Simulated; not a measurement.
## Vibrational response of Sr₃SnO

All numbers below come from an electronic-structure code, DFT PBE, scalar-relativistic, plane waves, PAW. Cutoff 420 eV, 8×8×8 k-points (Γ-centred), Fermi-Dirac smearing of 0.15 eV. No spin polarisation. Phonons by linear response, acoustic sum rule imposed.

The cell, relaxed at this level:
```
CELL_PARAMETERS angstrom
5.17358 0.00000 0.00000
0.00000 5.17358 0.00000
0.00000 0.00000 5.17358
ATOMIC_POSITIONS crystal
Sr 0.50000 0.50000 0.00000
Sr 0.50000 0.00000 0.50000
Sr 0.00000 0.50000 0.50000
Sn 0.00000 0.00000 0.00000
O 0.50000 0.50000 0.50000
```

The cell has the antiperovskite type, in a space group that the Crystallography Open Database lists for this formula; it was reached from a generator's guess. In a metal, frequencies depend on the k mesh and the smearing, soft modes most. Spin–orbit coupling is left out, which matters for heavy elements. A semilocal functional can close a gap that the real compound has.

**Question.** Is this structure stable against zone-centre distortions?

**Answer.** Yes, at Γ: no optical mode is imaginary. Strains and other wave vectors aren't tested by this run.

**Question.** List the optical modes at Γ (i marks imaginary ones).

**Answer.**
| frequency (cm⁻¹) | degeneracy |
| --- | --- |
| 84 | 3 |
| 85 | 3 |
| 154 | 3 |
| 232 | 3 |

Cost: the PBE phonon run behind this took 8.7 min of wall time on one thread of Intel Xeon at 2.5 GHz (Skylake/Cascade Lake), with a peak memory of 1.7 GiB. Launch command: `dft run input.yaml --threads 1 --pin off --max-ram 2560MiB --backend cpu --events-out ev --progress --plain --runs-dir out`. The host was shared, so the time is rough. The program was a development build.
